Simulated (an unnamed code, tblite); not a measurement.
## A script for SiSnCl2 (GFN1-xTB)

These are simulated results from tblite 0.8.0, not measurements. The cell was built from a prototype and was relaxed with r2SCAN in plane waves (unnamed code). It may be hypothetical. It is a single sheet, repeated along a and b, with vacuum along c. All runs are without spin polarisation.

The sheet's in-plane cell has a = 4.346 Å, b = 4.346 Å (γ = 120.0°), and its outermost atoms lie 5.16 Å apart along the normal. Si has 1 Cl at 2.08 Å and 3 Sn at 2.62 Å; Sn has 1 Cl at 2.34 Å and 3 Si at 2.62 Å; Cl has 1 Si at 2.08 Å; Cl has 1 Sn at 2.34 Å.

tblite solves periodic systems at the zone centre alone, so the script builds a cluster of 3×3×1 conventional cells (36 atoms), which folds in a coarse mesh of k points.

Input script:

```python
import json
from ase import Atoms
from ase.build import make_supercell
from ase.units import Bohr, GPa, Hartree
from tblite.interface import Calculator

atoms = Atoms(['Si', 'Sn', 'Cl', 'Cl'],
              cell=[[4.345697, -0.0, 0.0], [-2.172848, 3.763484, 0.0], [0.0, 0.0, 34.100267]],
              scaled_positions=[[0.333333, 0.666667, 0.303905], [0.666667, 0.333333, 0.282143], [0.333333, 0.666667, 0.364945], [0.666667, 0.333333, 0.213648]],
              pbc=True)
cluster = make_supercell(atoms, [[3, 0, 0], [0, 3, 0], [0, 0, 1]])
calc = Calculator('GFN1-xTB', cluster.numbers, cluster.positions / Bohr, lattice=cluster.cell[:] / Bohr, periodic=cluster.pbc)
calc.set('temperature', 0.02 / Hartree)
calc.set('max-iter', 150)
res = calc.singlepoint()
levels = res.get('orbital-energies') * Hartree
nv = round(res.get('orbital-occupations').sum() / 2)
cells = len(cluster) // len(atoms)
out = {'energy_per_cell': res.get('energy') * Hartree / cells, 'homo': levels[nv - 1], 'lumo': levels[nv],
       'stress': (-res.get('virial') * Hartree / cluster.get_volume() / GPa).tolist(), 'charges': res.get('charges')[:len(atoms)].tolist(), 'electrons': 2 * nv / cells}
json.dump(out, open('results.json', 'w'))
for key, value in out.items():
    print(key, value)
```

Command: `python run.py`.

Output:

```
------------------------------------------------------------
  cycle        total energy    energy error   density error
------------------------------------------------------------
      1     -116.5538768627  -1.1664905E+02   3.2754026E-01
      2     -116.7823095471  -2.2843268E-01   1.7861841E-01
      3     -116.7644881274   1.7821420E-02   9.5970898E-02
      4     -116.8315422398  -6.7054112E-02   1.0625563E-02
      5     -116.8328444610  -1.3022213E-03   4.5263657E-03
      6     -116.8328908256  -4.6364593E-05   8.6579070E-04
      7     -116.8328936336  -2.8079522E-06   1.1313152E-04
      8     -116.8328936355  -1.9437749E-09   8.5474602E-05
      9     -116.8328937138  -7.8329663E-08   1.5717513E-05
------------------------------------------------------------

energy_per_cell -353.2427745767543
homo -10.115731005603024
lumo -9.894211928453638
stress [[0.25900942551711753, 1.1283511931474754e-05, 7.842000756767259e-06], [1.1283511931522725e-05, 0.2590235729642369, -4.723553960952705e-06], [7.842000756785653e-06, -4.723553960915505e-06, -0.5478396429957376]]
charges [0.2670803347821129, 0.011586337274081121, -0.11707012129327424, -0.16159573991685103]
electrons 22.0
```

The cycle table is in hartree for the whole cluster, and the lines after it are in eV (the energy for one cell). The printed stress is in GPa and positive in compression, and the pressure is its mean diagonal, here averaged over the vacuum too.

GFN1-xTB gives a gap of 0.22 eV. On the same cell, plane-wave PBE (unnamed code, 12×12×1 k points and the special points) gives a gap of 0.71 eV and r2SCAN a gap of 0.96 eV; on shared hosts these took about 35 and 78 core-seconds on the 4-atom cell. Spin-orbit coupling, left out in all these runs, can cut or reorder the gap by tenths of an eV, up to about 1 eV with Pb or Bi. xTB was fitted to molecules, so gaps, charges and pressures of solids can be far off, and the gap also depends on the size of the cluster.

xTB was fitted mostly to molecules, and a small cluster samples few k points, so gaps, pressures and kinks along a curve can be far from a solid's.

Spin-orbit coupling is left out, which matters wherever the heavy atoms make up the band edges.
